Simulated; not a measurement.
Computed with DFT PBE, scalar-relativistic, plane waves, PAW. Settings: cutoff 420 eV, Γ-centred meshes spaced at most about 0.3 Å⁻¹, and about 0.25 Å⁻¹ or finer for metals (2π included), Gaussian smearing. No spin polarisation.

Temperature and zero-point effects are left out.

Task: Order these relaxed structures of Sc3SiF by energy, lowest first, with the energy over the lowest of them.
1. Space group P4mm (No. 99), tetragonal, a = 5.019 Å, c = 5.164 Å. Sc on a site of symmetry 2mm is surrounded by 2 F at 2.51 Å and 2 Si at 2.51 Å; around Sc on a site of symmetry 4mm lie 2 Si at 2.58 Å; Si is surrounded by 6 Sc at 2.51–2.58 Å; F has 4 Sc at 2.51 Å.
2. Space group P4mm (No. 99), tetragonal, a = 4.382 Å, c = 4.434 Å. Around Sc on a site of symmetry 2mm lie 2 F at 2.20 Å, 2 Si at 2.96 Å, 8 Sc at 3.00–3.24 Å and 2 Si at 3.29 Å; Sc on a site of symmetry 4mm has 2 F at 2.15–2.28 Å, 4 Sc at 3.00 Å and 4 Si at 3.10 Å; around Si lie 8 Sc at 2.96–3.10 Å and 4 Sc at 3.29 Å; around F lie 6 Sc at 2.15–2.28 Å.

Result: 2 (0 meV/atom), 1 (318 meV/atom). Counting Sc or Si atoms around F (for each partner element, those within 1.25 times its shortest distance or 1.15 times the sum of covalent radii, where it is the nearest in units of that sum or under 1.3): cell 2 has F 6; cell 1 has F 4. Origin: cell 1, invented; cell 2, invented, then shaken at random and relaxed again. The lowest form computed isn't among them: it has space group P6_3/mmc (No. 194), 16.6 Å³/atom and lies 178 meV/atom below the best shown.

Cells relaxed within their symmetry can be saddle points. Some structure types and database cells were kept out of the candidates from the start, so a known form may be missing.
